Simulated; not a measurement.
# HfPt: the change of formation energy with volume per atom

All results are calculated. Plane-wave density functional theory, PAW datasets, Gaussian smearing 0.05 eV: one cell in which all forces lie under 0.002 eV/angstrom; stress (xx yy zz yz xz xy) and pressure positive in compression; site moments are of spin alone; formation energy from the elements run alike, uncorrected.

Cell of the first row (space group Pm-3m, No. 221):
```
cell vectors (Å)
   3.2682     0.0000     0.0000
   0.0000     3.2682     0.0000
   0.0000     0.0000     3.2682
atoms (fractions of the cell vectors)
Hf  0.00000  0.00000  0.00000
Pt  0.50000  0.50000  0.50000
```

Settings of every row: paw set soft_2; functional r2SCAN; spin treatment none; moment partition spheres; spin axis none; wave cutoff 500 eV; k mesh 10x10x10; SCF start atoms; lower state search light; symmetry use detected.

Atom first moment, atom hubbard u: 0 on all atoms.

Limits: formation energy without spin-orbit coupling on heavy elements.

| row | volume per atom (Å³) | formation energy (eV per atom) | pressure (GPa) |
| --- | --- | --- | --- |
| 1 | 17.455 | -0.9958 | 8.69 |
| 2 | 17.818 | -1.0101 | 4.10 |
| 3 | 18.091 | -1.0145 | 0.99 |
| 4 | 18.182 | ? | ? |
| 5 | 18.515 | -1.0112 | -3.39 |
| 6 | 18.542 | -1.0106 | -3.65 |
| 7 | 18.546 | -1.0105 | -3.68 |
| 8 | 18.909 | -0.9983 | -6.99 |
| 9 | 19.455 | -0.9669 | -11.27 |

Question: what formation energy should row 4 give?

Worked fit of formation energy. Take u = (V_r/V)^(2/3) − 1 with V_r = 18.529 Å³ an atom, which is twice the finite (Eulerian) strain; such expansions in the strain, on which the Birch-Murnaghan equation of state is built, carry the rest volume and the bulk modulus. The shown rows have u = 0.04061, 0.02643, 0.01608, 0.0005, -0.00047, -0.00061, -0.01344, -0.03199. Least squares give formation energy = −1.01089 − 0.6065 × u + 24.069 × u² eV per atom; a straight line predicts inner rows, each left out in turn, worse (root mean square 0.0094 against 6.4e-05 eV per atom). The rows lie off it by 0.0000, 0.0000, -0.0001, 0.0000, 0.0000, 0.0000, 0.0001, 0.0000. The withheld row has u = 0.01268, so the fit gives −1.01089 − 0.6065 × (0.01268) + 24.069 × (0.01268)² = -1.0147 eV per atom.

The calculation gave -1.0147 eV per atom. The fit meets it to the printed digit.

The other values of row 4: pressure 0.00 GPa.

Run times: 9 timed runs behind this (r2SCAN single point; inputs of 2 atoms) took 3.3 to 5.6 s of wall time each (median 5.1 s), on 2 threads of Arm Neoverse V1 or Arm Neoverse V2. Launch command: `dft run input.yaml --threads 2 --pin off --max-ram 2662MiB --backend cpu --events-out ev --progress --plain --runs-dir out`. The hosts were shared with other jobs. The program was a development build.
